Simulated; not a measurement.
The calculation used DFT PBE, scalar-relativistic, plane waves, PAW. Settings: cutoff 420 eV, Γ-centred meshes spaced at most about 0.3 Å⁻¹, and about 0.25 Å⁻¹ or finer for metals (2π included), Gaussian smearing. No spin polarisation.

All energies are static (0 K, no zero-point motion).

Problem. Which of these relaxed structures of Li7Sb is the lowest in energy?
A.

```xyz
8
Lattice="3.8706 -5.5676 0.0000 3.8706 5.5676 0.0000 -3.8168 0.0000 3.9219" Properties=species:S:1:pos:R:3 pbc="T T T"
Li    1.9353    2.7838    0.0000
Li    1.9353   -2.7838    0.0000
Li    4.2930    1.4177    1.6618
Li   -0.3687    1.4177    2.2601
Li   -0.3687   -1.4177    2.2601
Li    4.2930   -1.4177    1.6618
Li    1.9622    0.0000    1.9610
Sb    0.0000    0.0000    0.0000
```

B.

```xyz
8
Lattice="0.0000 4.2229 4.2229 4.2229 0.0000 4.2229 4.2229 4.2229 0.0000" Properties=species:S:1:pos:R:3 pbc="T T T"
Li    0.0000    2.1114    2.1114
Li    4.2229    2.1114    2.1114
Li    2.1114    0.0000    2.1114
Li    2.1114    4.2229    2.1114
Li    2.1114    2.1114    0.0000
Li    2.1114    2.1114    4.2229
Li    4.2229    4.2229    4.2229
Sb    0.0000    0.0000    0.0000
```

C.

```xyz
8
Lattice="2.5104 1.4494 6.9214 -2.5104 1.4494 6.9214 0.0000 -2.8987 6.9214" Properties=species:S:1:pos:R:3 pbc="T T T"
Li    0.0000   -1.4494    3.4607
Li    1.2552    0.7247    3.4607
Li   -1.2552    0.7247    3.4607
Li    0.0000    0.0000   14.7156
Li    0.0000    0.0000    6.0485
Li    0.0000    0.0000    8.7461
Li    0.0000    0.0000   12.0180
Sb    0.0000    0.0000    0.0000
```

Solution. B. The next of these, C, lies 83 meV/atom higher. Forms: B Fm-3m; C R-3m; A C2/m. Counting Li atoms around Sb (those within 1.25 times the shortest such distance or 1.15 times the sum of covalent radii; a plus sign parts nearer from farther groups): B has Sb 12; C has Sb 6+6+6; A has Sb 6. All come from invented guesses. The lowest form computed isn't among them: it has space group P-6m2 (No. 187), 18.8 Å³/atom and lies 47 meV/atom below the best shown.

Spin–orbit coupling, which can matter for Sb, is left out. Cells relaxed within their symmetry can be saddle points. Some candidate types were left out of the draw beforehand, so a known form may be missing.
